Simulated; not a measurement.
## Quadrupolar parameters in Sn₂S₃ under strain

The cell is a COD entry, relaxed with PBE at fixed cell and then changed (z stretched by 3 %, ions relaxed).

```
CELL_PARAMETERS angstrom
8.86400 0.00000 0.00000
0.00000 3.74700 0.00000
0.00000 0.00000 14.44060
ATOMIC_POSITIONS crystal
Sn 0.16280 0.25000 0.94650
Sn 0.83720 0.75000 0.05350
Sn 0.66280 0.25000 0.55350
Sn 0.33720 0.75000 0.44650
Sn 0.48628 0.75000 0.83239
Sn 0.51372 0.25000 0.16761
Sn 0.98628 0.75000 0.66761
Sn 0.01372 0.25000 0.33239
S 0.28625 0.25000 0.78834
S 0.71375 0.75000 0.21166
S 0.78625 0.25000 0.71166
S 0.21375 0.75000 0.28834
S 0.97589 0.75000 0.89411
S 0.02411 0.25000 0.10589
S 0.47589 0.75000 0.60589
S 0.52411 0.25000 0.39411
S 0.34182 0.75000 0.00130
S 0.65818 0.25000 0.99870
S 0.84182 0.75000 0.49870
S 0.15818 0.25000 0.50130
```

Atom numbers follow the list; atoms alike are taken as one site, whose name carries the number of the first.

Method: Kohn–Sham DFT, PBE, plane waves and PAW, scalar-relativistic, 420 eV cutoff, Γ-centred 4×9×3 k-points, Fermi–Dirac smearing 0.02 eV.

V_zz is the principal component of the electric field gradient with the largest magnitude, η = (V_xx − V_yy)/V_zz and C_Q = eQV_zz/h. ν_Q = 3|C_Q|/[2I(2I − 1)].

³³S: I = 3/2, Q = -69.40 mb. Quadrupole moments are those of Pyykkö's year-2017 table.

Task: Which values are expected at the nuclei?

Result: 

```tsv
site	atoms (order as listed)	first shell	C_Q (MHz)	η	ν_Q (MHz)
S9	9, 10, 11, 12	3 Sn at 2.53–2.66 Å	-8.78	0.15	4.39
S13	13, 14, 15, 16	3 Sn at 2.61 Å; also 1 Sn at 3.27 Å	6.58	0.08	3.29
S17	17, 18, 19, 20	3 Sn at 2.58–2.75 Å	8.71	0.86	4.36
```

At S13 V_zz stands upright on the plane through its three neighbours (within 10°).

Sn has no stable isotope with a ground-state quadrupole moment in the table, so these sites are left out.

Without spin–orbit coupling (the program notes it for Sn) the gradients can shift by some per cent, and by up to a factor of two, as the program warns.

Time and hardware: the run behind this (20 atoms in its input) needed 2.6 min of wall time on 4 threads of Arm Neoverse V1, with a peak memory of 2.3 GiB. Command: `dft run input.yaml --threads 4 --pin off --max-ram 8192MiB --backend cpu --events-out ev --progress --plain --runs-dir out`. The host was shared, and the program was a development build.
